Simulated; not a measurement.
A band-structure calculation of B2SbN, ordered on the zincblende lattice (P-4m2) with 4 atoms a cell with a plane-wave code, at the level PBE. The geometry is the r2SCAN minimum.

```yaml
crystal:
  lattice:
    - [3.156314056, 0.0, 0.0]
    - [0.0, 3.156314056, 0.0]
    - [0.0, 0.0, 4.6016432144]
  atoms:
    - { symbol: "N", position: [0.0, 0.0, 0.0] }
    - { symbol: B, position: [0.0, 0.5, 0.8226586164] }
    - { symbol: Sb, position: [0.5, 0.5, 0.5] }
    - { symbol: B, position: [0.5, 0.0, 0.1773413836] }
kpoints:
  mp_grid: { grid: [8, 8, 6] }
  band_path:
    path:
      - [[0.0, 0.0, 0.0], [0.0, 0.5, 0.0], [0.5, 0.5, 0.0], [0.0, 0.0, 0.0], [0.0, 0.0, 0.5], [0.0, 0.5, 0.5], [0.5, 0.5, 0.5], [0.0, 0.0, 0.5]]
      - [[0.0, 0.5, 0.0], [0.0, 0.5, 0.5]]
      - [[0.5, 0.5, 0.0], [0.5, 0.5, 0.5]]
    npoints: 10
hamiltonian:
  xc: pbe
scf:
  occupations: { method: fermi_dirac, width: 0.02 }
  n_extra_bands: 5
output:
  forces: true
  stress: true
  eigenvalues: true
```

Some lines of the output have been replaced by numbered gaps.
```
scf.n_extra_bands = 5 over 13 filled bands (N_el = 26.0): the run solves 18 bands
Functional definition: PBE
Crystal: 4 atoms, lattice volume = 45.843 Å³
Basis set: ecut = 420 eV, 903 PW (Γ)
Symmetry: 8 space group operations
Space group: P-4m2 (ITA 115)
k-points: 60 of 384 (time reversal used)
SCF 1 converged in 6 iterations: F = -7177.319806 eV  dr2 = 7.22e-8
Free energy (F): -7177.319806 eV
Internal energy: -7177.318602 eV  (E = F + TS)
E sigma→0 (E₀):  -7177.319204 eV
Entropy (-TS):   -0.001204 eV (-0.301 meV/atom)
[1]
--- Forces (eV/Å), atoms counted from 1 ---
  atom   1  N       0.00000      0.00000      0.00000
  atom   2  B       0.00000      0.00000      0.29062
  atom   3  Sb      0.00000      0.00000      0.00000
  atom   4  B       0.00000      0.00000    -0.29062
--- Stress (GPa, compression-positive) ---
[2]
--- Band table (eV; the first three rows and the last of 60) ---
[3]
```

The rows of the band table are 0: (0, 0, 0) = Γ, 1: (0, 0, 1/6), 2: (0, 0, 1/3), 59: (-1/2, -1/2, -1/2) = A.

Q: Give the withheld lines. They hold the Fermi energy and the band table, the stress.

A:
```
[1]
Fermi energy:    12.448297 eV
[2]
        1.182115       0.000000       0.000000
        0.000000       1.182115       0.000000
        0.000000       0.000000       2.368784
  P = ⅓ Tr σ = 1.5777 GPa (15.777 kbar)
[3]
  k-point 0: bands = […, 2.9437, 6.0042, 6.0042, 10.9711, 11.4597, 12.7956, 12.7956, 13.9570, 16.0722, 16.0722, …]
  k-point 1: bands = […, 3.6370, 6.0627, 6.0627, 10.1027, 11.9844, 12.3954, 12.3954, 13.9958, 16.2532, 16.5818, …]
  k-point 2: bands = […, 4.9953, 6.1881, 6.1881, 8.8232, 11.7649, 11.7649, 12.4058, 13.9386, 16.6033, 17.4822, …]
  k-point 59: bands = […, 3.2623, 3.5856, 5.8775, 5.8775, 5.9682, 6.3313, 16.0526, 16.3976, 16.3976, 17.5775, …]
```
The trailing digits, and the zero of the energies, depend on the potentials and thresholds.

With PBE the bands overlap by 0.57 eV (counted from 1, band 13 peaks at Γ and band 14 bottoms out at Γ–Z (0.50 of the way from Γ)): no gap. Edges are sought over the mesh and the listed points. With the atoms held, the mean pressure is +1.58 GPa (compression positive). The largest force is 0.29 eV/Å.

All values are calculated for a non-magnetic cell, which may be hypothetical.

No spin-orbit coupling is included; it can move band edges with weight on the heavy atoms by tenths of an eV.

Where bands overlap the cell is a metal at that level, and these k meshes limit energies, forces and stress.

Wall time of the runs with 4 atoms in the input: PBE band structure, 3 s; r2SCAN relaxation, 18 s; PBE relaxation, 18 s. They ran on 2 threads (processor not recorded). Each time covers all that its run computed. The program was a development build.
